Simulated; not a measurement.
# GaSe: one candidate structure, part 3 of 3

Where does GaSe go from the start given, wurtzite type (P6_3mc, No. 186)?

DFT r2SCAN, scalar-relativistic, plane waves, PAW. Earlier steps stand in the parts before.

**4. Relaxation repeated**

The input, input.yaml:

```yaml
crystal:
  lattice:
    - [4.6136411954, 0.0, 0.0]
    - [-2.3068205977, 3.9955304791, 0.0]
    - [0.0, 0.0, 5.3636173314]
  atoms:
    - { symbol: Ga, position: [0.3333333333, 0.6666666667, -0.0587474907] }
    - { symbol: Ga, position: [0.6666666667, 0.3333333333, 0.4412525093] }
    - { symbol: Se, position: [0.3333333333, 0.6666666667, 0.4408474907] }
    - { symbol: Se, position: [0.6666666667, 0.3333333333, 0.9408474907] }
basis:
  ecutwfc: 500
kpoints:
  mp_grid: { grid: [12, 12, 8] }
hamiltonian:
  xc: r2scan
scf:
  occupations: { method: gaussian, width: 0.1 }
output:
  forces: true
  stress: true
  eigenvalues: true
relax:
  adjacent_minimum: "off"
  f_tol: 0.01
  max_steps: 80
  cell: { stress_tol: 0.05 }
```

The log of the run:

```text
Warning: RAYON_NUM_THREADS=1 ignored (pool sized by the plan → 1); use --threads N
Engine: dft, x86_64-unknown-linux-gnu
Pseudopotentials: kind: paw
Pseudopotential: Ga, paw, valence charge 13, recommended cutoff 500 eV (meta_gga), Ga.paw
Pseudopotential: Se, paw, valence charge 16, recommended cutoff 500 eV (meta_gga), Se.paw
Functional definition: r2SCAN
  parameter k0 = 0.174
  parameter k1 = 0.065
  parameter a1 = 4.9479
  exchange = r2scan_x(k0 = k0, k1 = k1, a1 = a1)
  correlation = r2scan_c
Crystal: 4 atoms, lattice volume = 98.873 Å³
Basis set: ecut = 500 eV, 2545 PW (Γ), exchange–correlation on 144×144×160 points (64 copies of the dense FFT grid, shifted against one another)
Bands: 35, of which v1, the nominal top of the filled ones, is band 29 counted from 1 (28 counted from 0)
Symmetry: 12 space group operations
Space group: P63mc (ITA 186), of the structure as read, at distance tolerance 4.6e-5 Å
k-points: 95 of 1152 (time reversal used)
Non-local potential: Ga, projectors of the file, l = 0: 2, l = 1: 2, l = 2: 3, l = 3: 1
Non-local potential: Se, projectors of the file, l = 0: 2, l = 1: 2, l = 2: 3, l = 3: 1
PAW form: soft (Blöchl's): semilocal exchange-correlation on the pseudo side does not see the compensation charge
PAW frozen core: Ga, regenerated for the run's functional (the file was generated under x = pbe(κ = 0.804, μ = 0.2195149727645171), c = pbe(β = 0.06672455060314922))
PAW frozen core: Se, regenerated for the run's functional (the file was generated under x = pbe(κ = 0.804, μ = 0.2195149727645171), c = pbe(β = 0.06672455060314922))
PAW one-centre angular grid: Ga, 590 points (default); XC on 160 Gauss nodes
PAW one-centre angular grid: Se, 590 points (default); XC on 160 Gauss nodes
Initial density: superposition of atomic densities (neutral atoms: chi_scale 0, normalization atom), corrected by the library's trained network
Initial wavefunctions: pseudopotential atomic-orbital guess
Functional: x = r2scan, c = r2scan; τ floored in thin density (d = 2e-4 eV/Å³)
SCF iter   1: F=—  HF=-18538.090268 eV  |F-HF|=—  |Δ(HF+E_count)|=         —  Δρ=7.75e-3  dr2=3.71e-2  dr2_τ=4.37e-3  ethr=1.77e-3  ⟨swp⟩=5.3  Hψ=12355  notcnv=0  defer=6
preconditioner: auto → LDOS  [metal: Δε(μ)=0.047 eV  Ē_g=15.033 eV  σ=0.100 eV  W_gap=0.25  n_scr=22 (ndim 8)  ℏωp=23.0 eV  f_vac=0.141  D(μ)=1.39/eV (n_scr^D=8)  β→1.0]
SCF iter   2: F=—  HF=-18538.145305 eV  |F-HF|=—  |Δ(HF+E_count)|=   5.50e-2  Δρ=5.84e-3  dr2=2.41e-2  dr2_τ=2.66e-4  ethr=6.40e-5  ⟨swp⟩=2.0  Hψ=7294  notcnv=0  defer=116
SCF iter   3: F=—  HF=-18538.118422 eV  |F-HF|=—  |Δ(HF+E_count)|=   2.69e-2  Δρ=1.84e-3  dr2=1.44e-3  dr2_τ=3.72e-5  ethr=4.15e-5  ⟨swp⟩=2.0  Hψ=5462  notcnv=0  defer=116
SCF iter   4: F=—  HF=-18538.117386 eV  |F-HF|=—  |Δ(HF+E_count)|=   1.04e-3  Δρ=2.56e-4  dr2=1.02e-4  dr2_τ=1.99e-6  ethr=2.48e-6  ⟨swp⟩=2.2  Hψ=5543  notcnv=0  defer=116
SCF iter   5: F=—  HF=-18538.117298 eV  |F-HF|=—  |Δ(HF+E_count)|=   8.77e-5  Δρ=6.29e-5  dr2=2.67e-6  dr2_τ=2.06e-7  ethr=1.77e-7  ⟨swp⟩=2.0  Hψ=5975  notcnv=0  defer=116
SCF iter   6: F=—  HF=-18538.117299 eV  |F-HF|=—  |Δ(HF+E_count)|=   1.10e-6  Δρ=1.54e-5  dr2=2.14e-7  dr2_τ=4.97e-9  ethr=4.60e-9  ⟨swp⟩=2.0  Hψ=5971  notcnv=0  defer=116
SCF iter   7: F=-18538.117299 eV  HF=-18538.117299 eV  |F-HF|=1.11e-9  |Δ(HF+E_count)|=   1.05e-7  Δρ=1.47e-6  dr2=2.10e-9  dr2_τ=6.52e-11  ethr=1.72e-10  ⟨swp⟩=8.3  Hψ=13177  notcnv=0
SCF 1 converged in 7 iterations: F = -18538.117299 eV  dr2 = 2.10e-9
relax step   1: F+E_penalty+E_count = -18538.11729901 eV  Δ(F+E_penalty+E_count) = +0.000e0 eV  max|allowed force component| = 4.564e-3 eV/Å  Δτ_max = 0.0000 Å  P = -0.029 GPa  Ω = 98.873 Å³  (7 SCF iters, dr2 threshold 1.00e-7 eV, accepted)
Crystal: 4 atoms, lattice volume = 98.772 Å³
Basis set: ecut = 500 eV, 2533 PW (Γ), exchange–correlation on 144×144×160 points (64 copies of the dense FFT grid, shifted against one another)
Initial density: handed on by an earlier stage of this run
Initial wavefunctions: those handed on with the density
iter 1 solved again at ethr=5.75e-8 eV; its pass at ethr=3.10e-3 eV (dr2=3.33e-5 eV) is discarded
SCF iter   1: F=—  HF=-18538.117640 eV  |F-HF|=—  |Δ(HF+E_count)|=         —  Δρ=2.10e-4  dr2=3.13e-5  dr2_τ=3.45e-5  ethr=5.75e-8  ⟨swp⟩=2.9  Hψ=14870  notcnv=0
preconditioner: auto → LDOS  [metal: Δε(μ)=0.032 eV  Ē_g=14.947 eV  σ=0.100 eV  W_gap=0.18  n_scr=22 (ndim 8)  ℏωp=23.0 eV  f_vac=0.148  D(μ)=1.45/eV (n_scr^D=8)  β→1.0]
SCF iter   2: F=—  HF=-18538.117747 eV  |F-HF|=—  |Δ(HF+E_count)|=   1.07e-4  Δρ=5.54e-5  dr2=2.42e-6  dr2_τ=8.29e-8  ethr=5.40e-8  ⟨swp⟩=2.0  Hψ=5149  notcnv=0
SCF iter   3: F=—  HF=-18538.117748 eV  |F-HF|=—  |Δ(HF+E_count)|=   2.54e-7  Δρ=1.81e-5  dr2=2.07e-7  dr2_τ=3.62e-9  ethr=3.33e-10  ⟨swp⟩=6.5  Hψ=14650  notcnv=0
SCF iter   4: F=-18538.117747 eV  HF=-18538.117747 eV  |F-HF|=4.05e-8  |Δ(HF+E_count)|=   7.51e-8  Δρ=8.66e-6  dr2=5.01e-8  dr2_τ=6.23e-10  ethr=3.33e-10  ⟨swp⟩=5.0  Hψ=12991  notcnv=0
SCF 2 converged in 4 iterations: F = -18538.117747 eV  dr2 = 5.01e-8
relax step   2: F+E_penalty+E_count = -18538.11774744 eV  Δ(F+E_penalty+E_count) = -4.484e-4 eV  max|allowed force component| = 2.795e-3 eV/Å  Δτ_max = 0.0004 Å  P = -0.005 GPa  Ω = 98.772 Å³  energy of the carried Pulay correction = +1.652e-5 eV  (4 SCF iters, dr2 threshold 1.93e-7 eV, accepted)
Crystal: 4 atoms, lattice volume = 98.745 Å³
iter 1 solved again at ethr=1.13e-8 eV; its pass at ethr=3.10e-3 eV (dr2=6.53e-6 eV) is discarded
SCF iter   1: F=—  HF=-18538.117773 eV  |F-HF|=—  |Δ(HF+E_count)|=         —  Δρ=1.04e-4  dr2=6.25e-6  dr2_τ=9.08e-6  ethr=1.13e-8  ⟨swp⟩=2.9  Hψ=14886  notcnv=0
preconditioner: auto → LDOS  [metal: Δε(μ)=0.036 eV  Ē_g=14.946 eV  σ=0.100 eV  W_gap=0.20  n_scr=22 (ndim 8)  ℏωp=23.0 eV  f_vac=0.148  D(μ)=1.46/eV (n_scr^D=8)  β→1.0]
SCF iter   2: F=—  HF=-18538.117798 eV  |F-HF|=—  |Δ(HF+E_count)|=   2.49e-5  Δρ=3.48e-5  dr2=1.31e-6  dr2_τ=2.31e-8  ethr=1.08e-8  ⟨swp⟩=2.0  Hψ=5154  notcnv=0
SCF iter   3: F=—  HF=-18538.117798 eV  |F-HF|=—  |Δ(HF+E_count)|=   2.25e-7  Δρ=7.85e-6  dr2=3.68e-8  dr2_τ=1.49e-9  ethr=2.26e-9  ⟨swp⟩=2.0  Hψ=5128  notcnv=0
SCF iter   4: F=-18538.117798 eV  HF=-18538.117798 eV  |F-HF|=1.35e-8  |Δ(HF+E_count)|=   3.92e-8  Δρ=3.28e-6  dr2=8.62e-9  dr2_τ=1.03e-10  ethr=3.45e-11  ⟨swp⟩=4.2  Hψ=11467  notcnv=0
SCF 3 converged in 4 iterations: F = -18538.117798 eV  dr2 = 8.62e-9
relax step   3: F+E_penalty+E_count = -18538.11779789 eV  Δ(F+E_penalty+E_count) = -5.046e-5 eV  max|allowed force component| = 1.003e-3 eV/Å  Δτ_max = 0.0004 Å  P = -0.002 GPa  Ω = 98.745 Å³  energy of the carried Pulay correction = +2.089e-5 eV  (4 SCF iters, dr2 threshold 2.00e-8 eV, accepted)
Initial wavefunctions: pseudopotential atomic-orbital guess (no wavefunctions were taken with the density)
iter 1 solved again at ethr=1.18e-7 eV; its pass at ethr=3.10e-3 eV (dr2=6.83e-5 eV) is discarded
SCF iter   1: F=—  HF=-18538.117779 eV  |F-HF|=—  |Δ(HF+E_count)|=         —  Δρ=1.65e-5  dr2=1.05e-8  dr2_τ=5.86e-9  ethr=1.18e-7  ⟨swp⟩=2.8  Hψ=19472  notcnv=0
eigensolver tolerance schedule: the retry pair's looser diagonalisation over-reported the residual by 6476.18 of it (diagonalisation noise at 0.33 of the residual, at the tolerance the schedule requests for it); recorded, not acted on — ethr = c·dr2/N_el stays at c = 1.0e-1
preconditioner: auto → LDOS  [metal: Δε(μ)=0.037 eV  Ē_g=14.946 eV  σ=0.100 eV  W_gap=0.20  n_scr=22 (ndim 8)  ℏωp=23.0 eV  f_vac=0.148  D(μ)=1.46/eV (n_scr^D=8)  β→1.0]
SCF iter   2: F=—  HF=-18538.117779 eV  |F-HF|=—  |Δ(HF+E_count)|=   2.17e-7  Δρ=2.54e-6  dr2=4.16e-9  dr2_τ=6.95e-11  ethr=1.82e-11  ⟨swp⟩=2.9  Hψ=7112  notcnv=0
SCF iter   3: F=—  HF=-18538.117779 eV  |F-HF|=—  |Δ(HF+E_count)|=  2.29e-10  Δρ=1.67e-6  dr2=7.79e-10  dr2_τ=2.55e-10  ethr=7.17e-12  ⟨swp⟩=2.0  Hψ=5138  notcnv=0
SCF iter   4: F=-18538.117779 eV  HF=-18538.117779 eV  |F-HF|=3.35e-10  |Δ(HF+E_count)|=   5.22e-9  Δρ=3.73e-7  dr2=3.44e-11  dr2_τ=1.67e-11  ethr=1.00e-12  ⟨swp⟩=3.0  Hψ=13138  notcnv=0
SCF 4 converged in 4 iterations: F = -18538.117779 eV  dr2 = 3.44e-11
relax step   4: F+E_penalty+E_count = -18538.11777896 eV  Δ(F+E_penalty+E_count) = +1.893e-5 eV  max|allowed force component| = 1.020e-3 eV/Å  Δτ_max = 0.0000 Å  P = -0.002 GPa  Ω = 98.745 Å³  stress off target by 3.97e-3 GPa  SCF on the basis re-selected at this cell (its energy is not comparable with the rows above)  (4 SCF iters)
basis re-selected at this cell: Δ(F+E_penalty+E_count) = +1.893e-5 eV, ΔP = -0.000 GPa vs the last step (what re-selecting the basis moved, of the pressure what is left beyond the Pulay correction that the steps carried, after the strain that the cell walked since its last selection, with what the two solves' SCF thresholds leave and, on support functions, any second-order correction that the steps lacked; it is no measure of the basis error at this ecutwfc). This SCF's stress stands 3.97e-3 GPa from its target on what of the cell is left free (relax.cell.stress_tol is 5.00e-2 GPa) and its largest allowed force component is 1.02e-3 eV/Å (relax.f_tol is 1.00e-2 eV/Å): within both
SCF converged after 4 iterations
Free energy (F): -18538.117779 eV
Harris-Foulkes:  -18538.117779 eV  (|F-HF|=3.35e-10)
Internal energy: -18538.110496 eV  (E = F + TS)
E sigma→0 (E₀):  -18538.114138 eV
Entropy (-TS):   -0.007283 eV (-1.821 meV/atom)
Fermi energy:    7.991544 eV
--- Per-component energies (eV) ---
  E_band       = -969.590958
  E_kinetic    = 465.150900
  E_local      = -9367.802193  (includes V_loc(G=0)·N_el)
  E_nonlocal   = -338.929368
  E_hartree    = 4507.135888
  E_xc         = -320.555348
  E_vxc        = -329.579527  (∫ρ·V_xc dr)
  E_paw        = -7853.855970  (= ΣΔE_a)
  E_vpaw       = -429.509841  (= ΣTr[D̂ρ^β])
  E_aug_tail   = -0.000472  (compensation charges beyond the density's cutoff)
  E_vtau       = 16.808177  (kinetic-family band-sum trace: ∫τ·v_τ [+ j·A + Jᵃ·Aᵃ] dr)
  E_ewald      = -5624.418253
  E_core_change = -4.835680  (= ΣΔE_core)
  E_smearing   = -0.007283  (= −TS)
  E_closure    = 0.000000  (closes the sum)
  Σ components = -18538.117779   (vs F -18538.117779, Δ=0.00e0)
--- Forces (eV/Å), atoms counted from 1 ---
  atom   1  Ga     0.00000000     0.00000000    -0.00101894
  atom   2  Ga     0.00000000    -0.00000000    -0.00101894
  atom   3  Se     0.00000000     0.00000000     0.00102016
  atom   4  Se    -0.00000000    -0.00000000     0.00102016
  max |Σ_I F_I| component: 2.44e-6 eV/Å
--- Stress (GPa, compression-positive) ---
       -0.001116       0.000000       0.000000
        0.000000      -0.001116      -0.000000
        0.000000      -0.000000      -0.003969
  P = ⅓ Tr σ = -0.0021 GPa (-0.021 kbar)
--- Band table (eV; the first three rows and the last of 95) ---
  k-point 0: bands = ["-41.5469", "-41.5469", "-41.5468", "-41.5468", "-41.5390", "-41.5387", "-41.5374", "-41.5374", "-41.5367", "-41.5367", "-8.3407", "-8.0602", "-8.0602", "-8.0589", "-8.0589", "-8.0540", "-8.0207", "-8.0207", "-7.9850", "-7.9850", "-7.6546", "-5.5129", "1.4097", "3.2181", "3.3969", "3.3969", "5.1774", "5.1774", "5.1974", "5.2395", "9.8349", "9.8349", "12.0864", "12.0864", "13.0741"]
  k-point 1: bands = ["-41.5469", "-41.5469", "-41.5468", "-41.5468", "-41.5390", "-41.5388", "-41.5374", "-41.5374", "-41.5367", "-41.5367", "-8.3249", "-8.0610", "-8.0610", "-8.0606", "-8.0606", "-8.0437", "-8.0179", "-8.0179", "-7.9857", "-7.9857", "-7.6150", "-5.6326", "1.3398", "3.4573", "3.4573", "3.6301", "4.1036", "5.1068", "5.1068", "6.4686", "9.8021", "9.8021", "11.8525", "11.8525", "13.1596"]
  k-point 2: bands = ["-41.5469", "-41.5469", "-41.5468", "-41.5468", "-41.5390", "-41.5388", "-41.5373", "-41.5373", "-41.5368", "-41.5368", "-8.2805", "-8.0638", "-8.0638", "-8.0631", "-8.0631", "-8.0423", "-8.0115", "-8.0115", "-7.9879", "-7.9879", "-7.4684", "-5.9505", "1.3104", "3.1591", "3.6326", "3.6326", "4.6415", "4.9025", "4.9025", "7.7432", "9.7892", "9.7892", "11.3199", "11.3199", "12.3944"]
  k-point 94: bands = ["-41.5468", "-41.5468", "-41.5468", "-41.5468", "-41.5388", "-41.5388", "-41.5371", "-41.5371", "-41.5370", "-41.5370", "-8.1639", "-8.1639", "-8.0642", "-8.0642", "-8.0453", "-8.0453", "-8.0068", "-8.0068", "-8.0048", "-8.0048", "-6.3207", "-6.3207", "-0.3753", "-0.3753", "2.8154", "2.8154", "5.8496", "5.8496", "9.9858", "9.9858", "10.2771", "10.2771", "11.1423", "11.1423", "12.6734"]
--- Relaxed structure (3 steps of the walk, 3 accepted, 1 SCFs on fresh bases) ---
  F+E_penalty+E_count = -18538.11777896 eV   max|allowed force component| = 1.020e-3 eV/Å   (the final SCF, on the basis selected at the relaxed cell)
  cell:  # Å, volume = 98.7454 Å³
    - [4.604258524333791, 3.4722858033101915e-19, -1.9856348708952966e-33]
    - [-2.3021292621668956, 3.987404847664116, -7.822641034793826e-34]
    - [-2.3084121968714464e-33, -2.3828771064479448e-33, 5.378567628559241]
  atoms:
    - { symbol: Ga, position: [0.33333333333333326, 0.6666666666666665, -0.05890106225024137] }
    - { symbol: Ga, position: [0.6666666666666665, 0.33333333333333326, 0.4410989377497587] }
    - { symbol: Se, position: [0.33333333333333326, 0.6666666666666665, 0.4410010622502413] }
    - { symbol: Se, position: [0.6666666666666665, 0.33333333333333326, 0.9410010622502415] }
```

It took 97 s on 1 thread of an x86-64 CPU, shared host; peak memory 0.81 GiB.

Relaxation path:

| step | energy from step 1 (eV/cell) | largest force component (eV/Å) | pressure (GPa) | volume (Å³) |
| --- | --- | --- | --- | --- |
| 1 | 0.0000 | 0.0046 | -0.03 | 98.87 |
| 2 | -0.0004 | 0.0028 | 0.00 | 98.77 |
| 3 | -0.0005 | 0.0010 | 0.00 | 98.75 |
| 4 | -0.0005 | 0.0010 | 0.00 | 98.75 |

Step 1 is the start. Step 4 repeats the geometry before it on a plane-wave basis chosen anew for that cell, so its energy need not be comparable with the rows above.

|  | before | after | change |
| --- | --- | --- | --- |
| a (Å) | 4.614 | 4.604 | -0.2 % |
| b (Å) | 4.614 | 4.604 | -0.2 % |
| c (Å) | 5.364 | 5.379 | +0.3 % |
| volume (Å³/atom) | 24.72 | 24.69 | -0.1 % |
| shortest distance (Å) | 2.664 | 2.658 | -0.2 % |
| space group (0.01 Å) | P6_3/mmc | P6_3/mmc | same |

**5. Results**

This closing draws on all 3 parts. Changes of volume or cell count from the first structure of part 1.

Formation energies count from the elements, computed with the same settings in runs not shown here.

```
                          quantity                                                                       value
                              cell  a = 4.604 Å, b = 4.604 Å, c = 5.379 Å, α = 90.00°, β = 90.00°, γ = 120.00°
                       space group                                                          P6_3/mmc (No. 194)
                            volume                                                               24.69 Å³/atom
                   gap on the mesh                                                                none (metal)
formation energy from the elements                                                              -0.331 eV/atom
```

The structure ended in another space group than at the start: P6_3mc to P6_3/mmc. With -0.33 eV/atom it lies under the elements, which doesn't yet make it stable against other compounds of them. The final runs have no spin polarisation, so no magnetic state was tried and one may lie lower.
